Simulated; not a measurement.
# The 3-layer graphene (ABC) under a gate

Aim: charge, voltage and capacitance of the 3-layer graphene (ABC) in a field-effect set-up.

Calculated with an electronic-structure code; plane-wave DFT, PBE-D3(BJ), built-in PAW, in the first sound run; inputs show where later runs differ.

Report form: the programs' logs are mostly left out.

**1. Starting point**

The cell holds 6 atoms: 6 C. Cell: a = 2.467 Å, b = 2.467 Å, c = 24.700 Å, α = 90.0°, β = 90.0°, γ = 120.0°. Regions: layer 1: graphene, 2 atoms (2 C); layer 2: graphene, 2 atoms (2 C); layer 3: graphene, 2 atoms (2 C). Vacuum lies along c.

**2. Relaxation**

The starting cell is a guess, so the in-plane lattice and the atoms are relaxed first, with the slab cut off from its images along the normal. The program lengthens the vector along the normal by itself, so c and the volume that it reports differ from the typed ones.

File input.yaml:

```yaml
crystal:
  lattice:
    - [2.467, 0.0, 0.0]
    - [-1.2335, 2.1364846711, 0.0]
    - [0.0, 0.0, 24.7]
  atoms:
    - { symbol: C, position: [0.6666666667, 0.3333333333, 0.3643724696] }
    - { symbol: C, position: [0.3333333333, 0.6666666667, 0.3643724696] }
    - { symbol: C, position: [0.0, 0.0, 0.5] }
    - { symbol: C, position: [0.6666666667, 0.3333333333, 0.5] }
    - { symbol: C, position: [0.3333333333, 0.6666666667, 0.6356275304] }
    - { symbol: C, position: [0.0, 0.0, 0.6356275304] }
  periodic: [true, true, false]
kpoints:
  mp_grid: { grid: [18, 18, 1] }
hamiltonian:
  xc: pbe
  dispersion: d3bj
scf:
  occupations: { method: fermi_dirac, width: 0.05 }
  convergence: { dr2_threshold: 1.0e-09 }
relax:
  f_tol: 0.004
  max_steps: 90
  cell: {}
output:
  write_potential: true
  write_density: true
  volumetric_format: npy
```

Run with:

```sh
> dft run input.yaml --threads 8 --pin off --max-ram 12288MiB --backend cpu --events-out ev --progress --plain --runs-dir out
```

The job ended after 7.8 s (8 threads of Arm Neoverse V1, shared host; peak memory 0.65 GiB; 52 s of CPU time).

Relaxation path:

```tsv
step	energy less that of the first step (eV)	largest force component (eV/Å)	volume (Å³)
1	0.0000	0.0188	196.07
2	-0.0007	0.0088	195.87
3	-0.0009	0.0008	195.80
4*	-0.0007	0.0008	195.80
```

Relaxation steps marked * repeat the geometry before them on a plane-wave basis chosen anew for their cell, so energy and pressure can jump there.

The run keeps the 12 symmetry operations that it works with, so distortions that break them were not tested.

```tsv
cell as run	before	after	change
a (Å)	2.467	2.465	-0.1 %
b (Å)	2.467	2.465	-0.1 %
```

The atoms that moved most (Å, along periodic axes as changes of fractional coordinates times the final cell, across vacuum about the mean position):

```tsv
atom	dx	dy	dz	length
C5	0.000	0.000	0.040	0.040
C2	0.000	0.000	-0.040	0.040
C6	0.000	0.000	0.040	0.040
C1	0.000	0.000	-0.040	0.040
```

Final coordinates:

```xyz
6
Lattice="2.4653 0.0000 0.0000 -1.2326 2.1350 0.0000 0.0000 0.0000 37.2000" Properties=species:S:1:pos:R:3
C     1.2326    0.7117    8.9604
C     0.0000    1.4233    8.9599
C     0.0000    0.0000   12.3505
C     1.2326    0.7117   12.3495
C     0.0000    1.4233   15.7401
C     0.0000    0.0000   15.7396
```

Numbers from this step:

- energy at zero smearing: -1506.3889 eV

The lattice constant a goes from 2.467 to 2.465 Å.

**3. Gated layer, added electrons 0**

The slab is cut off from its images along the normal. A charged sheet stands for each gate, the layer takes the opposite charge, and a barrier ahead of the sheet keeps electrons from leaking to it. The uncharged case sets the zero; a dense mesh is needed because few carriers fill a small part of the zone.

The cell differs from the one that the last finished run ended in (c 37.200 → 43.480 Å).

File input.yaml:

```yaml
crystal:
  lattice:
    - [2.4652901377, 0.0, 0.0]
    - [-1.2326450689, 2.135003887, 0.0]
    - [0.0, 0.0, 43.4801679772]
  atoms:
    - { symbol: C, position: [0.6666666667, 0.3333333333, 0.4220435447] }
    - { symbol: C, position: [0.3333333333, 0.6666666667, 0.4220314882] }
    - { symbol: C, position: [0.0, 0.0, 0.5000121897] }
    - { symbol: C, position: [0.6666666667, 0.3333333333, 0.4999878103] }
    - { symbol: C, position: [0.3333333333, 0.6666666667, 0.5779685118] }
    - { symbol: C, position: [0.0, 0.0, 0.5779564553] }
  periodic: [true, true, false]
  symmetry: { detect: true }
kpoints:
  mp_grid: { grid: [114, 114, 1] }
  band_path:
    path: [[0, 0, 0], [0.5, 0, 0], [0.33333333, 0.33333333, 0], [0, 0, 0]]
    npoints: 16
hamiltonian:
  xc: pbe
  dispersion: d3bj
scf:
  occupations: { method: fermi_dirac, width: 0.02585 }
  convergence: { dr2_threshold: 1.0e-10 }
output:
  forces: true
  eigenvalues: true
  dos: { projected: true, e_range: [-3, 3], de: 0.01 }
  write_potential: true
  write_density: true
  volumetric_format: npy
  elf: true
external_charges:
  - { charge: 0, barrier: 10, axis: 3, height: 28.13, sigma: 0.25 }
```

Run time: 2 min. Hardware: 8 threads; peak memory 3.9 GiB; 15 min of CPU time.

This step gave:

* potential beyond the upper barrier and gate, less the barrier, from the Fermi level: 4.235 eV

Running mean over a fixed 2.8 Å (it still follows the layers) of the planar mean; beyond a gate it holds the 10 eV model barrier. The electron's electrostatic potential energy less the Fermi level by z:

z (Å), electron's electrostatic potential energy less the Fermi level (eV) and a bar from the least value:
```
        4        4.3 ################
        5        4.3 ################
        6        4.3 ################
        7        4.3 ################
        8        4.3 ################
        9        4.3 ################
       10        4.3 ################
       11        4.3 ################
       12        4.3 ################
       13        4.3 ################
       14        4.3 ################
       15        4.3 ################
       16        4.0 ################
       17       -2.1 ########
       18       -7.5 
       19       -7.2 #
       20       -1.1 #########
       21       -7.0 #
       22       -7.6 
       23       -3.7 #####
       24       -4.9 ####
       25       -7.7 
       26       -6.4 ##
       27        3.7 ################
       28        8.7 ######################
       29       12.4 ###########################
       30       14.2 ##############################
       31       14.2 ##############################
       32       14.2 ##############################
       33       14.2 ##############################
       34       14.2 ##############################
       35       14.2 ##############################
       36       14.2 ##############################
       37       14.2 ##############################
       38       14.2 ##############################
       39       14.2 ##############################
```

The density of states has structure finer than the step of the table below, so its rows give means over 0.1 eV, whole bins alone (the curve runs from -3 to 1.99 eV). Peaks (eV: height): -2.40: 1.74, -2.14: 1.61, 1.47: 1.71, 1.75: 2.10.

The density of states by energy, zero at the Fermi level; means over each step:

```tsv
energy (eV)	density of states (states/eV a cell)
-2.9	1.11
-2.8	1.17
-2.7	1.27
-2.6	1.38
-2.5	1.33
-2.4	1.48
-2.3	1.30
-2.2	1.36
-2.1	1.31
-2.0	1.04
-1.9	0.909
-1.8	0.813
-1.7	0.732
-1.6	0.663
-1.5	0.602
-1.4	0.546
-1.3	0.495
-1.2	0.448
-1.1	0.404
-1.0	0.362
-0.9	0.322
-0.8	0.283
-0.7	0.247
-0.6	0.211
-0.5	0.175
-0.4	0.140
-0.3	0.0996
-0.2	0.0553
-0.1	0.0448
0.0	0.0433
0.1	0.0365
0.2	0.0446
0.3	0.0821
0.4	0.138
0.5	0.176
0.6	0.217
0.7	0.261
0.8	0.308
0.9	0.362
1.0	0.424
1.1	0.495
1.2	0.588
1.3	0.723
1.4	1.04
1.5	1.43
1.6	1.23
1.7	1.45
1.8	1.54
1.9	1.47
```

Projected DOS per atom over height of the atomic layer and energy from the Fermi level. Layers: C2 C2 C2 from below.

Values in states/eV, 22 rows by 3 columns, each cell a mean:
```
0.242 0.227 0.242
0.227 0.198 0.227
0.179 0.215 0.179
0.096 0.101 0.096
0.066 0.068 0.066
0.046 0.047 0.046
0.030 0.031 0.030
0.014 0.015 0.014
0.007 0.005 0.007
0.009 0.009 0.009
0.023 0.023 0.023
0.036 0.036 0.036
0.050 0.050 0.050
0.065 0.065 0.065
0.082 0.083 0.082
0.103 0.103 0.102
0.128 0.131 0.128
0.169 0.175 0.169
0.224 0.229 0.224
0.245 0.203 0.245
0.213 0.229 0.213
0.185 0.189 0.185
```
Columns: height of the atomic layer (Å) from 18.4 to 25.1; rows upwards: energy from the Fermi level (eV) from -2.98 to 1.97.

The electronic bands at the labelled points (eV, zero at the Fermi level):

```tsv
point	band 9	band 10	band 11	band 12	band 13	band 14	band 15	band 16
Γ	-3.03	-3.03	-3.03	-3.03	3.56	4.45	4.62	5.34
halfway	-5.26	-5.07	-5.05	-5.04	5.54	6.37	6.61	7.01
M	-6.41	-2.63	-2.40	-2.15	1.46	1.75	1.94	7.25
halfway	-8.21	-2.03	-1.80	-1.55	1.34	1.51	1.58	9.73
K	-10.56	-0.33	-0.33	-0.01	0.00	0.31	0.31	10.52
halfway	-6.41	-5.91	-5.34	-4.72	6.18	6.22	6.37	6.52
Γ	-3.03	-3.03	-3.03	-3.03	3.56	4.45	4.62	5.34
```

Electrostatic potential energy in the ca plane at fractional y = 0.000, with atoms of C within 0.2 Å of it. With pseudopotentials it is smooth inside the atoms' cores, unlike the true potential.

Ten even steps from '0' (-54 eV) to '9' (10 eV), each cell a mean:
```
88888888888777888886101688886200578888899999
88888888887777888887435788887534788888899999
88888888887667788887666788887766788888899999
88888888887556788887666788887766788888899999
88888888887656788887666788887766788888899999
88888888887767788887546788887645788888899999
88888888887777888886202688887301678888899999
88888888888777888875000678886100578888899999
```
Columns run along c (16.0 Å, from fractional 0.32 to 0.69 of the cell; values clipped at the 3rd and 97th percentile), rows up along a (2.5 Å). Atoms in or near the plane, at fractional coordinates: C at (0.50, 0.00), C at (0.58, 0.00).

Valence density in the ca plane at fractional y = 0.000, with atoms of C within 0.2 Å of it. It is the smooth field of the valence electrons, not physical close to the nuclei.

Ten even steps from '0' (0.0 e/Å³) to '9' (1.8 e/Å³), each cell a mean:
```
00000000000110000003797300002698310000000000
00000000001221000002685200002586200000000000
00000000002563100001454100001354200000000000
00000000013895100001343100001343100000000000
00000000013684100001353100001354100000000000
00000000001332100002575200001475200000000000
00000000000111000003796200002697310000000000
00000000000000000003797300002698410000000000
```
Columns run along c (16.0 Å, from fractional 0.32 to 0.69 of the cell), rows up along a (2.5 Å). Atoms in or near the plane, at fractional coordinates: C at (0.50, 0.00), C at (0.58, 0.00).

ELF in the ca plane at fractional y = 0.000, with atoms of C within 0.2 Å of it. It is the smooth field of the valence electrons, not physical close to the nuclei.

Ten even steps from '0' (0.00) to '9' (0.93), each cell a mean:
```
00000000000110000146535640036534653100000000
00000000013443200047888630036788752000000000
00000000247887520026787520025787631000000000
00000000368999730024565420014565431000000000
00000000257998620025676520024676531000000000
00000000124665310036888630026888742000000000
00000000001121000147656640036656752100000000
00000000000000000156303640046402653100000000
```
Columns run along c (16.0 Å, from fractional 0.32 to 0.69 of the cell), rows up along a (2.5 Å). Atoms in or near the plane, at fractional coordinates: C at (0.50, 0.00), C at (0.58, 0.00).

There is no gap.

**4. Gated layer, added electrons -1×10¹³ per cm²**

input.yaml, the sections that differ from step 3:

```yaml
total_charge: 0.005263
kpoints:
  mp_grid: { grid: [114, 114, 1] }
output:
  forces: true
  eigenvalues: true
  write_potential: true
  write_density: true
  volumetric_format: npy
external_charges:
  - { charge: 0, barrier: 10, axis: 3, height: 28.13, sigma: 0.25 }
  - { charge: -0.005263, axis: 3, height: 29.63, sigma: 0.5 }
# crystal, hamiltonian, scf: as in step 3
```

Run time: 2.5 min. Hardware: 8 threads; peak memory 3.9 GiB; 19 min of CPU time.

Numbers from this step:

```
energy at zero smearing                                                             : -1506.3632 eV
potential beyond the upper barrier and gate, less the barrier, from the Fermi level : 5.052 eV
```

Against the uncharged case this takes -0.82 V.

**5. Gated layer, added electrons -2×10¹³ per cm²**

input.yaml, as its differences from that of step 4:

```diff
@@ -14,3 +14,3 @@
   symmetry: { detect: true }
-total_charge: 0.005263
+total_charge: 0.010527
 kpoints:
@@ -31,2 +31,2 @@
   - { charge: 0, barrier: 10, axis: 3, height: 28.13, sigma: 0.25 }
-  - { charge: -0.005263, axis: 3, height: 29.63, sigma: 0.5 }
+  - { charge: -0.010527, axis: 3, height: 29.63, sigma: 0.5 }
```

Wall time 2.2 min (8 threads); peak memory 3.9 GiB; 18 min of CPU time.

Against the uncharged case this takes -1.58 V.

**6. Gated layer, added electrons -4×10¹³ per cm²**

input.yaml, as its differences from that of step 5:

```diff
@@ -14,3 +14,3 @@
   symmetry: { detect: true }
-total_charge: 0.010527
+total_charge: 0.021054
 kpoints:
@@ -31,2 +31,2 @@
   - { charge: 0, barrier: 10, axis: 3, height: 28.13, sigma: 0.25 }
-  - { charge: -0.010527, axis: 3, height: 29.63, sigma: 0.5 }
+  - { charge: -0.021054, axis: 3, height: 29.63, sigma: 0.5 }
```

It took 2.2 min on 8 threads; peak memory 3.9 GiB; 18 min of CPU time.

Against the uncharged case this takes -3.01 V.

**7. Gated layer, added electrons -7×10¹³ per cm²**

input.yaml, as its differences from that of step 6:

```diff
@@ -14,3 +14,3 @@
   symmetry: { detect: true }
-total_charge: 0.021054
+total_charge: 0.036844
 kpoints:
@@ -31,2 +31,2 @@
   - { charge: 0, barrier: 10, axis: 3, height: 28.13, sigma: 0.25 }
-  - { charge: -0.021054, axis: 3, height: 29.63, sigma: 0.5 }
+  - { charge: -0.036844, axis: 3, height: 29.63, sigma: 0.5 }
```

Run time: 2.3 min. Hardware: 8 threads; peak memory 3.9 GiB; 18 min of CPU time.

Against the uncharged case this takes -5.08 V.

**8. Gated layer, added electrons -11×10¹³ per cm²**

input.yaml, as its differences from that of step 7:

```diff
@@ -14,3 +14,3 @@
   symmetry: { detect: true }
-total_charge: 0.036844
+total_charge: 0.057897
 kpoints:
@@ -31,2 +31,2 @@
   - { charge: 0, barrier: 10, axis: 3, height: 28.13, sigma: 0.25 }
-  - { charge: -0.036844, axis: 3, height: 29.63, sigma: 0.5 }
+  - { charge: -0.057897, axis: 3, height: 29.63, sigma: 0.5 }
```

Wall time 2.5 min (8 threads); peak memory 3.9 GiB.

Running mean over a fixed 2.8 Å (it still follows the layers) of the planar mean; beyond a gate it holds the 10 eV model barrier. The electron's electrostatic potential energy less the Fermi level by z:

```tsv
z (Å)	electron's electrostatic potential energy less the Fermi level (eV)
4	4.46
5	4.46
6	4.46
7	4.46
8	4.46
9	4.46
10	4.46
11	4.46
12	4.46
13	4.46
14	4.46
15	4.45
16	4.18
17	-1.88
18	-7.36
19	-7.01
20	-0.813
21	-6.72
22	-7.27
23	-3.24
24	-4.22
25	-6.80
26	-4.89
27	6.50
28	13.3
29	18.6
30	21.6
31	22.0
32	22.0
33	22.0
34	22.0
35	22.0
36	22.0
37	22.0
38	22.0
39	22.0
```

Against the uncharged case this takes -7.81 V.

**9. Gated layer, added electrons 2×10¹³ per cm²**

input.yaml, the sections that differ from step 8:

```yaml
total_charge: -0.010527
kpoints:
  mp_grid: { grid: [114, 114, 1] }
  band_path:
    path: [[0, 0, 0], [0.5, 0, 0], [0.33333333, 0.33333333, 0], [0, 0, 0]]
    npoints: 16
output:
  forces: true
  eigenvalues: true
  dos: { projected: true, e_range: [-3, 3], de: 0.01 }
  write_potential: true
  write_density: true
  volumetric_format: npy
  elf: true
external_charges:
  - { charge: 0, barrier: 10, axis: 3, height: 28.13, sigma: 0.25 }
  - { charge: 0.010527, axis: 3, height: 29.63, sigma: 0.5 }
# crystal, hamiltonian, scf: as in step 8
```

It took 2.4 min on 8 threads; peak memory 4 GiB.

Against the uncharged case this takes +1.60 V.

**10. Gated layer, added electrons 6×10¹³ per cm²**

input.yaml, as its differences from that of step 9:

```diff
@@ -14,3 +14,3 @@
   symmetry: { detect: true }
-total_charge: -0.010527
+total_charge: -0.03158
 kpoints:
@@ -36,2 +36,2 @@
   - { charge: 0, barrier: 10, axis: 3, height: 28.13, sigma: 0.25 }
-  - { charge: 0.010527, axis: 3, height: 29.63, sigma: 0.5 }
+  - { charge: 0.03158, axis: 3, height: 29.63, sigma: 0.5 }
```

The job ended after 2.3 min (8 threads; peak memory 4 GiB).

(Continued in part 2 of 2.)

[Logs are printed without paths, hosts, clocks, repeated set-up lines and the standing remarks that a program may print on its own settings, such as how far it seeks lower states.]

[Hosts, paths, dates, database ids (printed as entryN), source tags and the programs' standing remarks are cut or masked in the printed files.]

[Maps of the electrostatic potential energy from the program leave out the sawtooth potential of an applied field or a dipole correction, so their vacuum need not be flat; planar profiles and work functions include it.]

[The density of states shown here was stored with 400 of the rows of the run's finer table, so its peaks can read low, often by over a quarter, or be missed, and its means over a window can be off by a tenth or more.]
